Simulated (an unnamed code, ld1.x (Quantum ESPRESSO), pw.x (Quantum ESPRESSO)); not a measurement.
pw.x on diamond Ca: one setting changed

Potential: norm-conserving Troullier–Martins (Kleinman–Bylander form), ld1.x (Quantum ESPRESSO) 7.5, PBE; core [Ar], reference 3d0 4s2 4p0; waves: 4p (bound, empty): rc 3.10 bohr; 3d (bound, empty): rc 3.25 bohr; 4s (bound): rc 2.35 bohr; local part: the s channel; core correction: a·sin(br)/r model core inside 1.90 bohr.

The reference run (k-mesh 8³, cutoffs 50/200 Ry, Fermi–Dirac 0.01 Ry, mixing_beta 0.4, conv_thr 1e-9, no spin) gives -0.01 GPa at 79.425 Å³/atom, where all-electron LAPW gives -0.00 GPa. This run, with its own iteration cap, changes input_dft to pbee, a wrong or extreme entry chosen on purpose.

```
&control
  calculation='scf', prefix='x', pseudo_dir='./', outdir='./tmp', tstress=.true., disk_io='none'
/
&system
  ibrav=0, nat=2, ntyp=1, ecutwfc=50, ecutrho=200, nbnd=9,
  occupations='smearing', smearing='fd', degauss=0.01, input_dft='pbee'
/
&electrons
  conv_thr=1e-09, mixing_beta=0.4, electron_maxstep=70
/
ATOMIC_SPECIES
Ca 1.0 Ca.UPF
CELL_PARAMETERS angstrom
  0.00000000 4.29852121 4.29852121
  4.29852121 0.00000000 4.29852121
  4.29852121 4.29852121 0.00000000
ATOMIC_POSITIONS crystal
Ca 0.0000 0.0000 0.0000
Ca 0.2500 0.2500 0.2500
K_POINTS automatic
8 8 8 0 0 0
```

```bash
pw.x < Ca.scf.in > Ca.scf.out
```

Question: How does the run end?

Answer: It converges in 14 iterations; the free energy moves by +51.26 eV/atom and the pressure by +6.16 GPa. The name is a misspelling that pw.x reads only in part, so most of exchange and correlation is missing and the result is not meaningful.

```
Exchange-correlation= PBEE
     Message from routine setup:
     using ibrav=0 with symmetry is DISCOURAGED, use correct ibrav instead
     lattice parameter (alat)  =      11.4877  a.u.
     unit-cell volume          =    1071.9729 (a.u.)^3
     number of electrons       =         4.00
     number of Kohn-Sham states=            9
     kinetic-energy cutoff     =      50.0000  Ry
     charge density cutoff     =     200.0000  Ry
     scf convergence threshold =      1.0E-09
     Exchange-correlation= PBEE
     number of k points=    29  Fermi-Dirac smearing, width (Ry)=  0.0100
     iteration #  1     ecut=    50.00 Ry     beta= 0.40
     total energy              =      -1.49255702 Ry
     estimated scf accuracy    <       0.05868628 Ry
     iteration #  2     ecut=    50.00 Ry     beta= 0.40
     total energy              =      -1.49530359 Ry
     estimated scf accuracy    <       0.01792126 Ry
     iteration #  3     ecut=    50.00 Ry     beta= 0.40
     total energy              =      -1.50149433 Ry
     estimated scf accuracy    <       0.00130725 Ry
     iteration #  4     ecut=    50.00 Ry     beta= 0.40
     total energy              =      -1.50334798 Ry
     estimated scf accuracy    <       0.00046578 Ry
     iteration #  5     ecut=    50.00 Ry     beta= 0.40
     total energy              =      -1.50335682 Ry
     estimated scf accuracy    <       0.00011382 Ry
     iteration #  6     ecut=    50.00 Ry     beta= 0.40
     total energy              =      -1.50346225 Ry
     estimated scf accuracy    <       0.00002328 Ry
     [... 2 iterations left out ...]
     iteration #  9     ecut=    50.00 Ry     beta= 0.40
     total energy              =      -1.50347270 Ry
     estimated scf accuracy    <       0.00000064 Ry
     iteration # 10     ecut=    50.00 Ry     beta= 0.40
     total energy              =      -1.50347400 Ry
     estimated scf accuracy    <       0.00000007 Ry
     iteration # 11     ecut=    50.00 Ry     beta= 0.40
     total energy              =      -1.50347409 Ry
     estimated scf accuracy    <          9.8E-09 Ry
     iteration # 12     ecut=    50.00 Ry     beta= 0.40
     total energy              =      -1.50347409 Ry
     estimated scf accuracy    <          8.6E-09 Ry
     iteration # 13     ecut=    50.00 Ry     beta= 0.40
     total energy              =      -1.50347409 Ry
     estimated scf accuracy    <          3.6E-09 Ry
     iteration # 14     ecut=    50.00 Ry     beta= 0.40
     the Fermi energy is     5.9062 ev
!    total energy              =      -1.50347409 Ry
     estimated scf accuracy    <          6.6E-10 Ry
     smearing contrib. (-TS)   =      -0.00951050 Ry
     The total energy is F=E-TS. E is the sum of the following terms:
     one-electron contribution =       1.27805976 Ry
     hartree contribution      =       0.02444571 Ry
     xc contribution           =      -0.14386306 Ry
     ewald contribution        =      -2.65260601 Ry
     convergence has been achieved in  14 iterations
          total   stress  (Ry/bohr**3)                   (kbar)     P=       61.47
     Message from routine punch:
     Nothing written, as per user request (disk_io='none')
```

The run took about 53 s on one core of a shared host (Neoverse-V1, 64 threads, 495 GiB, load 19).
